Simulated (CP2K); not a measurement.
Runs of CP2K 2026.2 on MgSe. Symmetry: Pmmm, No. 47, orthorhombic system. The conventional cell has a = 3.054 Å, b = 3.112 Å, c = 4.877 Å, α = 90.00°, β = 90.00°, γ = 90.00°. Around Mg (site symmetry mmm) lie 4 Se at 2.89 Å and 4 Mg at 3.05 to 3.11 Å. Se (site symmetry mmm) is surrounded by 4 Mg at 2.89 Å and 4 Se at 3.05 to 3.11 Å. The cell was built by a generator and needn't be a form met in nature.

| potentials or basis | gap on the mesh (eV) | pressure (GPa) |
| --- | --- | --- |
| POTENTIAL_UZH Mg GTH-SCAN-q10, Se GTH-SCAN-q6; DZVP-MOLOPT-SR-GTH basis | none | (a) |
| GTH_POTENTIALS Mg GTH-BLYP-q10, Se GTH-BLYP-q6; DZVP-MOLOPT-SR-GTH basis | none | 1.0 |
| GTH_POTENTIALS Mg GTH-PADE-q10, Se GTH-PADE-q6; DZVP-MOLOPT-SR-GTH basis | none | 0.3 |
| POTENTIAL_UZH Mg GTH-PBE0-q10, Se GTH-PBE0-q6; DZVP-MOLOPT-SR-GTH basis | none | 0.6 |
| GTH_POTENTIALS Mg GTH-PBE-q10, Se GTH-PBE-q6; DZVP-MOLOPT-SR-GTH basis | none | 1.0 |

Alike in all rows: task single point; level PBE; no spin polarisation; cell as given; k mesh 9 × 9 × 6; smearing fermi-dirac 0.05 eV.

Problem. Fill in the values left out.

Solution. (a) 0.5.

Caveats: the basis of atomic orbitals isn't converged, which shifts pressures, moduli and gaps; the potentials were made for another functional, which shifts forces and pressure (some runs).

A k mesh can miss the band edges, and the runs leave out spin-orbit coupling on Se.

A gap of «none» marks a metal or a gap under the smearing width.

Cost: 5 timed runs behind this (PBE single point; inputs of 2 atoms) took 12 to 14 s of wall time each (median 13 s), on one thread of Arm Neoverse V2. Launch command: `OMP_NUM_THREADS=1 cp2k.psmp -i mgse_scf.inp -o mgse_scf.out`. The hosts were shared with other jobs, which can slow a run.
